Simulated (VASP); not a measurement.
# AlN: relaxation of the cell

AlN, F-43m (no. 216), 2 atoms in the cell. RevPBE; PAW potentials Al_GW, N_GW (PBE set).

What the run is for: choice of potentials; Relaxation passes: 2.

## Input

INCAR.step1:
```
ALGO     = Normal         # electronic algorithm
EDIFF    = 1E-7           # SCF threshold, eV
EDIFFG   = -0.005         # ionic threshold
EFERMI   = MIDGAP       
ENCUT    = 630            # plane-wave cutoff, eV
GGA      = RE             # functional
GGA_COMPAT= False        
IBRION   = 2              # ionic algorithm
ISIF     = 3              # what is computed and relaxed
ISMEAR   = 0              # smearing method
LASPH    = True           # aspherical terms in the spheres
LCHARG   = False          # write CHGCAR
LREAL    = False          # projectors in reciprocal space
LWAVE    = False          # write WAVECAR
NELM     = 120            # most SCF steps
NELMIN   = 4            
NSW      = 60             # ionic steps
PREC     = Accurate       # precision mode
SIGMA    = 0.03           # smearing width, eV
```

INCAR.step3, as INCAR.step1 but for:
```
- EDIFFG = -0.005
- IBRION = 2
- ISIF = 3
- NELMIN = 4
- NSW = 60
+ ISIF = 2
```

KPOINTS:
```
k-points
0
Gamma
  9 9 9
```

POSCAR.step1:
```
AlN
1.0
    0.0000000000      2.1839935596      2.1839935596
    2.1839935596      0.0000000000      2.1839935596
    2.1839935596      2.1839935596      0.0000000000
Al N
1 1
Direct
    0.0000000000      0.0000000000      0.0000000000
    0.2500000000      0.2500000000      0.2500000000
```

Commands (each step's output is kept before the next begins):
```
cat potpaw_PBE.64/Al_GW/POTCAR potpaw_PBE.64/N_GW/POTCAR > POTCAR
cp INCAR.step1 INCAR
cp POSCAR.step1 POSCAR
mpirun -np 1 vasp_std > vasp.out
cp CONTCAR POSCAR
mpirun -np 1 vasp_std > vasp.out
cp CONTCAR POSCAR
cp INCAR.step3 INCAR
mpirun -np 1 vasp_std > vasp.out
```

## Result

- Volume (A^3): 21.573
- Pressure left (GPa): -0.03
- Ionic steps: 4
- SCF steps in all: 53

Ionic steps, the passes one after another, each with its plane waves set up anew:

| Step | Energy (eV) | Volume (A^3/atom) | Pressure (GPa) | SCF steps |
|---|---|---|---|---|
| 1 | -14.24717 | 10.4173 | 7.00 | 13 |
| 2 | -14.25123 | 11.1188 | -5.39 | 8 |
| 3 | -14.26276 | 10.7863 | -0.01 | 6 |
| 4 | -14.26301 | 10.7863 | -0.03 | 13 |

The volume after each pass is 10.7863, 10.7863 A^3/atom.

VASP 6.6.1 took 23 s on 1 core (Intel Xeon 6975P-C (Granite Rapids)), a shared host.
